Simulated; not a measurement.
SiS2 built on the 3R-MoS2 prototype, relaxed with r2SCAN+rVV10, was run under altered settings. All numbers are computed, without spin polarisation but where a row says otherwise.

```
Si S
1.0
     1.61326    0.93142    6.00994
    -1.61326    0.93142    6.00994
     0.00000   -1.86284    6.00994
Si S
1 2
Direct
  0.00000 0.00000 0.00000
  0.41364 0.41364 0.41364
  0.25303 0.25303 0.25303
```

The base run's other keys:
```yaml
kpoints:
  mp_grid: { grid: [4, 4, 4] }
hamiltonian:
  xc: hse06
scf:
  occupations: { method: fermi_dirac, width: 0.02 }
  n_extra_bands: 4
```

It takes 19 iterations with 1059 plane waves at 420 eV and 13 k points, and leaves a mean stress of +0.14 GPa. The gap over this mesh is 0.844 eV.

Outcomes, with energy and stress as changes against the base:

| setting | outcome | ΔF (meV/atom) | Δ mean stress (GPa) | gap on the mesh (eV) | iterations |
| --- | --- | --- | --- | --- | --- |
| PBE hybrid, exx coeff 0.3, omega 0.2078 1/Å | converged | – | -0.6 | 1.002 | 20 |
| PBE hybrid, exx coeff 0.5, omega 0.5 1/Å | converged | – | -1.3 | 0.704 | 25 |
| PBE hybrid, exx coeff 0.4, unscreened | converged | – | -2.2 | 2.457 | 25 |
| PBE hybrid, exx coeff 0.1, omega 0.3 1/Å | converged | – | +2.1 | 0.310 | 19 |
| scf.max_iter: 2 | not converged | – | – | – | 2 |
| basis.ecutrho_ratio: 8 | converged | 0.0 | 0.0 | 0.844 | 18 |

A dash marks a value that wasn't obtained or can't be compared. Stress is positive in compression.

- PBE hybrid, exx coeff 0.3, omega 0.2078 1/Å. That is 30 % exact exchange, screened with ω = 0.2078 1/Å, against HSE06's 25 % screened at 0.208 1/Å. The mean stress moves by -0.6 GPa and the gap on the mesh by +0.158 eV (to 1.002). Totals of different functionals aren't comparable.
- PBE hybrid, exx coeff 0.5, omega 0.5 1/Å. That is 50 % exact exchange, screened with ω = 0.5 1/Å, against HSE06's 25 % screened at 0.208 1/Å. The mean stress moves by -1.3 GPa and the gap on the mesh by -0.140 eV (to 0.704). Totals of different functionals aren't comparable.
- PBE hybrid, exx coeff 0.4, unscreened. That is 40 % exact exchange, at all ranges, against HSE06's 25 % screened at 0.208 1/Å. The mean stress moves by -2.2 GPa and the gap on the mesh by +1.614 eV (to 2.457). Totals of different functionals aren't comparable.
- PBE hybrid, exx coeff 0.1, omega 0.3 1/Å. That is 10 % exact exchange, screened with ω = 0.3 1/Å, against HSE06's 25 % screened at 0.208 1/Å. The mean stress moves by +2.1 GPa and the gap on the mesh by -0.534 eV (to 0.310). Totals of different functionals aren't comparable.
- scf.max_iter: 2. The calculation stopped without meeting its thresholds. It stopped after 2 iterations; the base needs 19. Nothing that it printed is a property of the solid. Error: did not converge after 2 iterations: dr2 = 3.50e-3 (threshold 1.00e-7), under the density mixer `msr1`, which `scf.mixing.algorithm: auto` chose by the deck's other keys (type `scf.mixing.algorithm: msr1` to keep it); this SCF is the semilocal warm-up of a hybrid solve, ahead of its exchange loop […]

Within 1 meV an atom, 0.1 GPa and 0.005 eV of the base stay: basis.ecutrho_ratio: 8.

The stress of a hybrid is loosely converged in these runs.

The meshes of the hybrids are coarse, so their gaps aren't converged to the digits shown.

Run times: 7 timed runs behind this (inputs of 3 atoms; 1 unconverged or failed) lasted 2.2 to 38 s of wall time each (median 33 s), on 4 threads (processor not recorded). Of these: HSE06 single point, 21 s. Launch command: `dft run input.yaml --threads 4 --pin off --max-ram 3686MiB --backend cpu --events-out ev --progress --plain --runs-dir out`. The program was a development build.
